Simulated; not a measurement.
input.yaml

```yaml
crystal:
  lattice:
    - [-2.6172066936, 2.4209249984, 1.4474837946]
    - [2.4209249984, -2.6172066936, 1.4474837946]
    - [3.0858803139, 3.0858803139, -1.8069740788]
  atoms:
    - { symbol: Ga, position: [0.9892656099, 0.0107343901, 0.0] }
    - { symbol: Ga, position: [0.7607343901, 0.2392656099, 0.5] }
hamiltonian:
  xc: revpbe
  pseudopotentials:
    kind: paw
    paw:
      Ga: "pseudopotentials/Ga.paw"
basis:
  ecutwfc: 420
  fft_grid_basis: typed
kpoints:
  mp_grid: { grid: [15, 15, 9], shift: [0, 0, 0] }
magnetization:
  spin_polarized: false
scf:
  occupations: { method: fermi_dirac, width: 0.1 }
  lower_state_search: "off"
output:
  stress: true
```

and its output:

```
Engine: dft, x86_64-unknown-linux-gnu
Pseudopotentials: kind: paw
Pseudopotential: Ga, paw, valence charge 13, recommended cutoff 420 eV (normal) 
Functional definition: revPBE
  parameter kappa = 1.245
  parameter beta = 0.06672455060314922
  exchange = pbe_x(kappa = kappa, mu = beta*pi^2/3)
  correlation = pbe_c(beta = beta)
Crystal: 2 atoms, lattice volume = 43.221 Å³
Basis set: ecut = 420 eV, 835 PW (Γ)
Bands: 17, of which v1, the nominal top of the filled ones, is band 13 counted from 1 (12 counted from 0)
Symmetry: 4 space group operations
Space group: C2/c (ITA 15), of the structure as read, at distance tolerance 3.5e-5 Å
k-points: 544 of 2025
Non-local potential: Ga, projectors of the file, l = 0: 2, l = 1: 2, l = 2: 3, l = 3: 1
PAW form: soft (Blöchl's): semilocal exchange-correlation on the pseudo side does not see the compensation charge
PAW frozen core: Ga, regenerated for the run's functional, and the local potential with it (the file was generated under x = pbe(κ = 0.804, μ = 0.2195149727645171), c = pbe(β = 0.06672455060314922))
PAW one-centre angular grid: Ga, 590 points (default); XC on 64 Gauss nodes
Initial density: superposition of atomic densities (neutral atoms: chi_scale 0, normalization atom), corrected by the library's trained network
Initial wavefunctions: pseudopotential atomic-orbital guess
Functional: x = revpbe(κ = 1.245, μ = 0.2195149727645171), c = pbe(β = 0.06672455060314922)
SCF iter   1: F=—  HF=-7573.913919 eV  |F-HF|=—  |Δ(HF+E_count)|=         —  Δρ=2.80e-3  dr2=1.25e-3  ethr=1.77e-3  ⟨swp⟩=5.1  Hψ=41396  notcnv=0
SCF iter   2: F=—  HF=-7573.913093 eV  |F-HF|=—  |Δ(HF+E_count)|=   8.26e-4  Δρ=9.76e-4  dr2=3.41e-4  ethr=4.80e-6  ⟨swp⟩=2.0  Hψ=19840  notcnv=0
SCF iter   3: F=—  HF=-7573.913074 eV  |F-HF|=—  |Δ(HF+E_count)|=   1.87e-5  Δρ=7.38e-4  dr2=1.63e-4  ethr=1.31e-6  ⟨swp⟩=2.1  Hψ=13988  notcnv=0
SCF iter   4: F=—  HF=-7573.913092 eV  |F-HF|=—  |Δ(HF+E_count)|=   1.76e-5  Δρ=1.87e-4  dr2=1.67e-5  ethr=6.27e-7  ⟨swp⟩=1.0  Hψ=9240  notcnv=0
SCF iter   5: F=—  HF=-7573.913092 eV  |F-HF|=—  |Δ(HF+E_count)|=   2.08e-7  Δρ=2.76e-5  dr2=4.88e-7  ethr=6.42e-8  ⟨swp⟩=2.5  Hψ=16533  notcnv=0
SCF iter   6: F=-7573.913092 eV  HF=-7573.913092 eV  |F-HF|=1.36e-8  |Δ(HF+E_count)|=   1.57e-7  Δρ=8.95e-6  dr2=2.91e-8  ethr=3.85e-10  ⟨swp⟩=4.2  Hψ=32985  notcnv=0
SCF 1 converged in 6 iterations: F = -7573.913092 eV  dr2 = 2.91e-8
SCF converged after 6 iterations
Free energy (F): -7573.913092 eV
Harris-Foulkes:  -7573.913092 eV  (|F-HF|=1.36e-8)
Internal energy: -7573.885541 eV  (E = F + TS)
E sigma→0 (E₀):  -7573.899317 eV
Entropy (-TS):   -0.027551 eV (-13.775 meV/atom)
Fermi energy:    8.023411 eV
--- Per-component energies (eV) ---
  E_band       = -111.275213
  E_kinetic    = 226.911939
  E_local      = -3797.964862  (includes V_loc(G=0)·N_el)
  E_nonlocal   = 843.932690
  E_hartree    = 1769.867149
  E_xc         = -137.551167
  E_vxc        = -114.199151  (∫ρ·V_xc dr)
  E_paw        = -3978.877069  (= ΣΔE_a)
  E_vpaw       = -809.683433  (= ΣTr[D̂ρ^β])
  E_aug_tail   = -0.000246  (compensation charges beyond the density's cutoff)
  E_ewald      = -2500.025236
  E_core_change = -0.178738  (= ΣΔE_core)
  E_smearing   = -0.027551  (= −TS)
  E_closure    = 0.000000  (closes the sum)
  Σ components = -7573.913092   (vs F -7573.913092, Δ=0.00e0)
--- Stress (GPa, compression-positive) ---
       -2.449339       0.246336      -0.100153
        0.246336      -2.449339      -0.100153
       -0.100153      -0.100153      -2.897160
  P = ⅓ Tr σ = -2.5986 GPa (-25.986 kbar)
```

Run time: the revPBE equation of state behind this (2 atoms in its input) took 7.9 s on 2 threads of Intel Xeon 6975P-C (Granite Rapids). The host was shared, so the time is rough. The program was a development build.
